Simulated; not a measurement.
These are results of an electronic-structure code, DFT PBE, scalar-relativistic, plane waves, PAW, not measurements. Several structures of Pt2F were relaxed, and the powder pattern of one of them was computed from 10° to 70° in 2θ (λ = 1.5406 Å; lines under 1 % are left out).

Cu Kα1 powder pattern (kinematic, no thermal factors).
2θ (°) (relative intensity): 25.65 (45), 27.74 (33), 34.98 (100), 43.88 (45), 46.53 (75), 50.30 (36), 57.30 (21), 58.41 (9)

Task: Which structure gives it?
1.

```cif
data_structure
_symmetry_space_group_name_H-M 'Fm-3m'
_symmetry_Int_Tables_number 225
_cell_length_a 5.7049
_cell_length_b 5.7049
_cell_length_c 5.7049
_cell_angle_alpha 90.000
_cell_angle_beta 90.000
_cell_angle_gamma 90.000
_cell_volume 185.67
loop_
_atom_site_label
_atom_site_type_symbol
_atom_site_symmetry_multiplicity
_atom_site_Wyckoff_symbol
_atom_site_fract_x
_atom_site_fract_y
_atom_site_fract_z
_atom_site_occupancy
Pt1 Pt 8 c 0.25000 0.75000 0.75000 1
F1 F 4 a 0.00000 0.00000 0.00000 1
```

2.

```cif
data_structure
_symmetry_space_group_name_H-M 'I4/mmm'
_symmetry_Int_Tables_number 139
_cell_length_a 3.6247
_cell_length_b 3.6247
_cell_length_c 6.9414
_cell_angle_alpha 90.000
_cell_angle_beta 90.000
_cell_angle_gamma 90.000
_cell_volume 91.20
loop_
_atom_site_label
_atom_site_type_symbol
_atom_site_symmetry_multiplicity
_atom_site_Wyckoff_symbol
_atom_site_fract_x
_atom_site_fract_y
_atom_site_fract_z
_atom_site_occupancy
Pt1 Pt 4 e 0.50000 0.50000 0.18960 1
F1 F 2 a 0.00000 0.00000 0.00000 1
```

3.

```cif
data_structure
_symmetry_space_group_name_H-M 'R3m:H'
_symmetry_Int_Tables_number 160
_cell_length_a 2.7560
_cell_length_b 2.7560
_cell_length_c 19.1526
_cell_angle_alpha 90.000
_cell_angle_beta 90.000
_cell_angle_gamma 120.000
_cell_volume 125.98
loop_
_atom_site_label
_atom_site_type_symbol
_atom_site_symmetry_multiplicity
_atom_site_Wyckoff_symbol
_atom_site_fract_x
_atom_site_fract_y
_atom_site_fract_z
_atom_site_occupancy
Pt1 Pt 3 a 0.66667 0.33333 0.10593 1
Pt2 Pt 3 a 0.33333 0.66667 0.22614 1
F1 F 3 a 0.00000 0.00000 0.00123 1
```

Result: 2. Its strongest line, at 2θ = 34.98°, has d = λ/(2 sin θ) = 2.563 Å and is the (1 1 0) reflection of the conventional I4/mmm cell with a = 3.625 Å, c = 6.941 Å. The others have their strongest lines at 31.3° (1); 44.7° (3).

The cells needn't be stable.
